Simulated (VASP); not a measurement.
# CNHClF: constrained RPA: interaction by choice of target states

CNHClF, molecule in box, 5 atoms in the cell. PBE, constrained RPA for the effective Coulomb interaction; PAW potentials N_GW, C_GW, F_GW, Cl_GW, H_GW (PBE set).

Empty bands asked for: 150; Cutoff of the response function (eV): 100.

## Input

INCAR.step1:
```
ENCUT    = 420            # plane-wave cutoff, eV
PREC     = Accurate       # precision mode
ISMEAR   = -1             # smearing method
SIGMA    = 0.02           # smearing width, eV
LASPH    = True           # aspherical terms in the spheres
EDIFF    = 1E-7           # SCF threshold, eV
GGA      = PE             # functional
ALGO     = Normal         # electronic algorithm
NELM     = 150            # most SCF steps
LWAVE    = True           # write WAVECAR
LCHARG   = False          # write CHGCAR
```

INCAR.step2, as INCAR.step1 but for:
```
- ALGO = Normal
- NELM = 150
+ ALGO = Exact
+ NELM = 1
+ NBANDS = 162
+ LOPTICS = True
```

INCAR.step3:
```
ENCUT    = 420            # plane-wave cutoff, eV
PREC     = Accurate       # precision mode
ISMEAR   = -1             # smearing method
SIGMA    = 0.02           # smearing width, eV
LASPH    = True           # aspherical terms in the spheres
GGA      = PE             # functional
ALGO     = CRPA           # electronic algorithm
NBANDS   = 164            # bands
ENCUTGW  = 100            # cutoff of the response function
PRECFOCK = Fast         
LOCALIZED_BASIS= BLOCH        
LWAVE    = False          # write WAVECAR
LCHARG   = False          # write CHGCAR
NCRPA_BANDS= 12           
NTARGET_STATES= 12            
```

INCAR.step4, as INCAR.step3 but for:
```
- NCRPA_BANDS = 12
- NTARGET_STATES = 12
+ NCRPA_BANDS = 12 13
+ NTARGET_STATES = 12 13
```

INCAR.step5 to INCAR.step6 change the same tags again: NCRPA_BANDS = 11 12 13 14, 10 11 12 13 14 15; NTARGET_STATES = 11 12 13 14, 10 11 12 13 14 15.

INCAR.step7, as INCAR.step6 but for:
```
- NCRPA_BANDS = 10 11 12 13 14 15
- NTARGET_STATES = 10 11 12 13 14 15
+ NTARGET_STATES = 12 13
```

KPOINTS:
```
k-points
0
Gamma
  1 1 1
```

POSCAR:
```
HCNClF
1.0
    7.2600000000      0.0000000000      0.0000000000
    0.0000000000      8.1600000000      0.0000000000
    0.0000000000      0.0000000000      7.2800000000
N C F Cl H
1 1 1 1 1
Direct
    0.5540909100      0.5942892200      0.5453228000
    0.5288567400      0.4453799000      0.5252816000
    0.6214738300      0.3371936300      0.6219299500
    0.3785261700      0.3464705900      0.3780700500
    0.4732231400      0.6628063700      0.4618475400
```

Commands (each step's output is kept before the next begins):
```
cat potpaw_PBE.64/N_GW/POTCAR potpaw_PBE.64/C_GW/POTCAR potpaw_PBE.64/F_GW/POTCAR potpaw_PBE.64/Cl_GW/POTCAR potpaw_PBE.64/H_GW/POTCAR > POTCAR
cp INCAR.step1 INCAR
mpirun -np 4 vasp_std > vasp.out
cp INCAR.step2 INCAR
mpirun -np 4 vasp_std > vasp.out
cp INCAR.step3 INCAR
mpirun -np 4 vasp_std > vasp.out
rm WFULL*.tmp
cp INCAR.step4 INCAR
mpirun -np 4 vasp_std > vasp.out
rm WFULL*.tmp
cp INCAR.step5 INCAR
mpirun -np 4 vasp_std > vasp.out
rm WFULL*.tmp
cp INCAR.step6 INCAR
mpirun -np 4 vasp_std > vasp.out
rm WFULL*.tmp
cp INCAR.step7 INCAR
mpirun -np 4 vasp_std > vasp.out
```

## Result

- Smallest screened Coulomb mean in the table (eV): 6.75
- Largest (eV): 8.70

Interaction by choice of target states:

| Target states | Number of target states | Screened Coulomb mean (eV) | Screened exchange between states (eV) | Bare exchange between states (eV) |
|---|---|---|---|---|
| HOMO | 1 | 8.70 | - | - |
| HOMO and LUMO | 2 | 7.89 | 0.29 | 0.36 |
| HOMO-1 to LUMO+1 | 4 | 6.75 | 0.34 | 0.57 |
| full screening, integrals of HOMO and LUMO | 2 | 7.89 | 0.27 | 0.36 |

Limits: the cutoff lies under the usual one of these potentials, so the numbers hold a basis-set error; the molecule sits in a small periodic box, whose images bear on all the integrals, and no larger one was tried; the means run over equal and unlike pairs of target states, whose integrals can move in opposite directions.

VASP 6.6.1 took 385 s on 4 cores (AMD EPYC 9R45 (Zen 5)), a shared host.
